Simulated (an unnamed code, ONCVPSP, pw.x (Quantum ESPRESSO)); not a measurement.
What a changed setting does to a pw.x run (sc O)

Potential: optimised norm-conserving Vanderbilt (ONCV), ONCVPSP 4.0.1, PBEsol; core [He], reference 2s2 2p4; waves: 2s: rc 0.70 bohr, ncon 4, nbas 9, qcut 10.5 1/bohr, local; 2p: rc 2.05 bohr, ncon 4, nbas 8, qcut 5.2 1/bohr, 2 projectors, debl 3.2 Ha; d scattering state at 0.02 Ha: rc 1.70 bohr, ncon 4, nbas 8, qcut 5.1 1/bohr, 1 projector; local part: the s channel; core correction: Teter function, fcfact 2.25, rcfact 1.8.

The reference run (k-mesh 17³, cutoffs 125/500 Ry, Fermi–Dirac 0.01 Ry, mixing_beta 0.4, conv_thr 1e-9, no spin) gives 0.87 GPa at 7.565 Å³/atom, where all-electron LAPW gives 0.20 GPa. This run, with its own iteration cap, changes nbnd to 1, a wrong or extreme entry chosen on purpose.

```
&control
  calculation='scf', prefix='x', pseudo_dir='./', outdir='./tmp', tstress=.true., disk_io='none'
/
&system
  ibrav=0, nat=1, ntyp=1, ecutwfc=125, ecutrho=500, nbnd=1,
  occupations='smearing', smearing='fd', degauss=0.01
/
&electrons
  conv_thr=1e-09, mixing_beta=0.4, electron_maxstep=70
/
ATOMIC_SPECIES
O 1.0 O.UPF
CELL_PARAMETERS angstrom
  1.96307237 0.00000000 0.00000000
  0.00000000 1.96307237 0.00000000
  0.00000000 0.00000000 1.96307237
ATOMIC_POSITIONS crystal
O 0.0000 0.0000 0.0000
K_POINTS automatic
17 17 17 0 0 0
```

```bash
pw.x < O.scf.in > O.scf.out
```

Task: How does the run end?

Result: It stops with "setup: too few bands". There must be at least as many bands as half the electrons, and more with smearing.

```
Error in routine setup (1):
     too few bands
```

The run took about 0.5 s on one core of a shared host (Intel(R) Xeon(R) Platinum 8375C CPU @ 2.90GHz, 96 threads, 744 GiB, load 33).

The version of Quantum ESPRESSO was 7.5.
